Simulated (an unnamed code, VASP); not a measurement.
# Two plane-wave programs on BP

```xyz
2
Lattice="0.0406 2.2683 2.2683 2.2683 0.0406 2.2683 2.3089 2.3089 0.0000" Properties=species:S:1:pos:R:3 pbc="T T T"
B     0.0000    0.0000    0.0063
P     1.1545    1.1545    1.1279
```

Change from the starting cell: shear_xy strain +3.6%.

Alike in both runs: task single point; functional HSE06; k mesh 6 × 6 × 6; no spin polarisation.

|  | VASP | unnamed code |
| --- | --- | --- |
| version | VASP 6.6.1 | unnamed code |
| potentials or method | VASP PAW PBE potentials, release 64 (B, P) | plane waves, PAW |
| plane-wave cutoff (eV) | 520 | 420 |
| occupations | gaussian, width 0.01 eV | fixed |
| valence electrons in the cell | 8 | 8 |

|  | VASP | unnamed code | unnamed code less VASP |
| --- | --- | --- | --- |
| gap on the k mesh at the Fermi level (eV) | 1.65 | 1.66 | +0.006 |
| pressure (GPa) | -1.7 | -1.2 | +0.55 |
| largest component of the traceless stress (GPa) | 7.04 | 7.04 | -0.003 |
| rms of the force components (eV/Å) | 0.004 | 0.006 | +0.0027 |

Atom by atom the forces differ by 0.003 eV/Å (rms over components). The unnamed code warned: «stress_exchange_threshold_loose».

Caveats: the PAW data sets were made with another functional, which shifts forces and pressure a little (VASP). A k mesh can miss the band edges.
